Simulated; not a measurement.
This is a band-structure calculation with a plane-wave code on HfSnO4 on the sites of monoclinic HfO2 (relaxed group P2/c); the level of theory is PBE. Cell and atoms come from a relaxation with r2SCAN.

```yaml
crystal:
  lattice:
    - [5.2171940886, 0.0488213518, 0.4232797683]
    - [0.0487054085, 4.828598061, 0.0056888412]
    - [-0.4641450461, -0.0020514632, 5.7210725565]
  atoms:
    - { symbol: Hf, position: [0.2499999572, 0.499999684, 0.6733012516] }
    - { symbol: Sn, position: [0.7500000443, 0.9999989752, 0.8334464821] }
    - { symbol: Hf, position: [0.7500000428, 0.500000316, 0.3266987484] }
    - { symbol: Sn, position: [0.2499999557, 1.0248e-06, 0.1665535179] }
    - { symbol: O, position: [0.4248337214, 0.7731583436, 0.8921071945] }
    - { symbol: O, position: [0.5827043867, 0.2726814842, 0.6086627334] }
    - { symbol: O, position: [0.5751662786, 0.2268416564, 0.1078928055] }
    - { symbol: O, position: [0.4172956133, 0.7273185158, 0.3913372666] }
    - { symbol: O, position: [0.0827041201, 0.2726818049, 0.3913372738] }
    - { symbol: O, position: [0.9248353704, 0.7731572269, 0.1078923223] }
    - { symbol: O, position: [0.9172958799, 0.7273181951, 0.6086627262] }
    - { symbol: O, position: [0.0751646296, 0.2268427731, 0.8921076777] }
kpoints:
  mp_grid: { grid: [6, 6, 4] }
  band_path:
    path:
      - [0.0, 0.0, 0.0]
      - [3.248067363689e-07, 2.134813942341e-18, -0.4999999999996]
      - [-0.4999996751931, -2.187981551895e-17, -0.4999999999996]
      - [-0.4999999999999, -2.378871452581e-17, -3.642516765714e-17]
      - [0.0, 0.0, 0.0]
      - [-0.4999999999999, -0.5, -7.335139527092e-07]
      - [-0.4999996751931, -0.5, -0.5000007335136]
      - [3.248067363689e-07, 2.134813942341e-18, -0.4999999999996]
      - [3.248067337016e-07, -0.5, -0.5000007335136]
      - [-2.664997733754e-15, -0.5, -7.335139526817e-07]
      - [0.0, 0.0, 0.0]
    npoints: 10
hamiltonian:
  xc: pbe
scf:
  occupations: { method: fermi_dirac, width: 0.02 }
  n_extra_bands: 7
output:
  forces: true
  stress: true
  eigenvalues: true
  write_density: true
  write_potential: true
  elf: true
  volumetric_format: npy
```

The output follows, shortened, with numbered blanks.
```
Warning: the atoms were moved onto the symmetric positions of the space group found under crystal.symmetry.tolerance 1.0e-5 (fractional […]
Functional definition: PBE
Crystal: 12 atoms, lattice volume = 145.059 Å³
Basis set: ecut = 420 eV, 2837 PW (Γ)
[1]
Symmetry: 4 space group operations
Space group: P2/c (ITA 13)
k-points: 60 of 144
preconditioner: auto → Resta (q_TF=auto, 2.672 Å⁻¹)  ε∞=5.1  [insulator: Δε(μ)=3.476 eV  σ=0.020 eV  ℏωp=34.3 eV]
Free energy (F): -48040.950990 eV
Fermi energy:    12.684700 eV
--- Forces (eV/Å), atoms counted from 1 ---
[2]
--- Stress (GPa, compression-positive) ---
[3]
```

**Question.** Fill in the blanks. They hold the stress, the forces, the band count.

**Answer.**
```
[1]
Bands: 71, of which v1, the nominal top of the filled ones, is band 64 counted from 1 (63 counted from 0)
[2]
  atom   1  Hf    -0.00318    -0.00001      0.03919
  atom   2  Sn      0.00506      0.00002    -0.06241
  atom   3  Hf      0.00318      0.00001    -0.03919
  atom   4  Sn    -0.00506    -0.00002      0.06241
  atom   5  O     -0.03663    -0.18040    -0.04615
  atom   6  O     -0.04260      0.05402    -0.13720
  atom   7  O       0.03663      0.18040      0.04615
  atom   8  O       0.04260    -0.05402      0.13720
  atom   9  O     -0.06417      0.05392      0.12858
  atom  10  O     -0.04358    -0.18043      0.03951
  atom  11  O       0.06417    -0.05392    -0.12858
  atom  12  O       0.04358      0.18043    -0.03951
[3]
        6.690755      -0.015616       0.025405
       -0.015616       6.341843      -0.001280
        0.025405      -0.001280       6.379604
  P = ⅓ Tr σ = 6.4707 GPa (64.707 kbar)
```

PBE gives an indirect gap of 3.46 eV, from k = (1/6, 1/3, 0) to Γ; the least direct gap is 3.53 eV at Γ. Edges are sought over the mesh and the listed points. With the atoms held, the mean pressure is +6.47 GPa (compression positive). The largest force is 0.19 eV/Å.

It took 21 s on 1 × NVIDIA H100 80GB HBM3 with 2 threads of AMD EPYC 7R13 Processor (Zen 3), on a shared host, load about 0.7 per core; peak host memory 1.4 GiB.

All values are calculated for a non-magnetic cell, which may be hypothetical.

Spin-orbit coupling is left out, which matters wherever the heavy atoms make up the band edges.
